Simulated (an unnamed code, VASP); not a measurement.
## Fe: VASP beside the unnamed code

The input POSCAR:

```
Fe
1.0
    0.0000000000      1.6832090964      1.6832090964
    1.6832090964      0.0000000000      1.6832090964
    1.6832090964      1.6832090964      0.0000000000
Fe
1
Direct
    0.0000000000      0.0000000000      0.0000000000
```

INCAR.step1

```
SYSTEM = Fe
PREC     = Accurate       ! precision mode
ENCUT    = 520            ! plane-wave cutoff, eV
ISMEAR   = -1             ! smearing method
SIGMA    = 0.1            ! smearing width, eV
LREAL    = .FALSE.        ! projectors in reciprocal space
LASPH    = .TRUE.         ! aspherical terms in the spheres
NELM     = 100            ! most SCF steps
NBANDS   = 10             ! bands
GGA      = PE             ! functional
ALGO     = Normal         ! electronic algorithm
EDIFF    = 1E-4           ! SCF threshold, eV
LWAVE    = .TRUE.         ! write WAVECAR
LCHARG   = .FALSE.        ! write CHGCAR
```

File INCAR.step2:

```
SYSTEM = Fe
PREC     = Accurate       ! precision mode
ENCUT    = 520            ! plane-wave cutoff, eV
EDIFF    = 1E-7           ! SCF threshold, eV
ISMEAR   = -1             ! smearing method
SIGMA    = 0.1            ! smearing width, eV
LREAL    = .FALSE.        ! projectors in reciprocal space
LASPH    = .TRUE.         ! aspherical terms in the spheres
NELM     = 100            ! most SCF steps
ALGO     = Normal         ! electronic algorithm
ISIF     = 2              ! what is computed and relaxed
LWAVE    = .FALSE.        ! write WAVECAR
LCHARG   = .FALSE.        ! write CHGCAR
METAGGA  = R2SCAN         ! meta-GGA
LMIXTAU  = .TRUE.       
NBANDS   = 10             ! bands
ISTART   = 1
```

KPOINTS

```
regular mesh
0
G
  18 18 18
  0 0 0
```

Input for the unnamed code:

```yaml
crystal:
  lattice:
    - [0.0, 1.6832090964, 1.6832090964]
    - [1.6832090964, 0.0, 1.6832090964]
    - [1.6832090964, 1.6832090964, 0.0]
  atoms:
    - { symbol: Fe, position: [0.0, 0.0, 0.0] }
hamiltonian:
  xc: r2scan
  pseudopotentials:
    kind: paw
    paw:
      Fe: "pseudopotentials/Fe.paw"
basis:
  ecutwfc: 500
  fft_grid_basis: typed
kpoints:
  mp_grid: { grid: [18, 18, 18], shift: [0, 0, 0] }
magnetization:
  spin_polarized: false
scf:
  occupations: { method: fermi_dirac, width: 0.1 }
  lower_state_search: "off"
output:
  stress: true
  write_density: true
  write_potential: true
  elf: true
  volumetric_format: npy
```

Alike in both runs: task single point; functional r2SCAN; k mesh 18 × 18 × 18; occupations fermi-dirac, width 0.1 eV; no spin polarisation.

|  | VASP | unnamed code |
| --- | --- | --- |
| version | VASP 6.6.1 | unnamed code |
| potentials or method | VASP PAW PBE potentials, release 64 (Fe) | plane waves (500 eV) with PAW, scalar-relativistic |
| plane-wave cutoff (eV) | 520 | 500 |
| valence electrons in the cell | 8 | 16 |

|  | VASP | unnamed code | unnamed code less VASP |
| --- | --- | --- | --- |
| pressure (GPa) | 14.7 | 14.2 | -0.43 |

The functional is the same, so the differences come from potentials, cutoffs and numerics. The two sets of potentials don't hold the same shells in valence.

Caveats: the PAW data sets were made with another functional, which shifts forces and pressure a little (VASP); the run has no spin polarisation. Spin polarisation is off, so any magnetic state and its effect on volume and gap are missing.

Cost of the runs:

|  | VASP | unnamed code |
| --- | --- | --- |
| wall time | not given | 10 s |
| run on | 1 core | 1 thread |
| processor | Intel Xeon Platinum 8488C (Sapphire Rapids) | Intel Xeon Platinum 8259CL (Skylake/Cascade Lake) |
| launch command | `mpirun -np 1 vasp_std > vasp.out` | `dft run input.yaml --threads 1 --pin off --max-ram 3584MiB --backend cpu --events-out ev --progress --plain --runs-dir out` |

Each run was timed once on a shared host, so it is rough. A time includes anything else that the run computed. The unnamed code was a development build. These times show the scale of the cost.
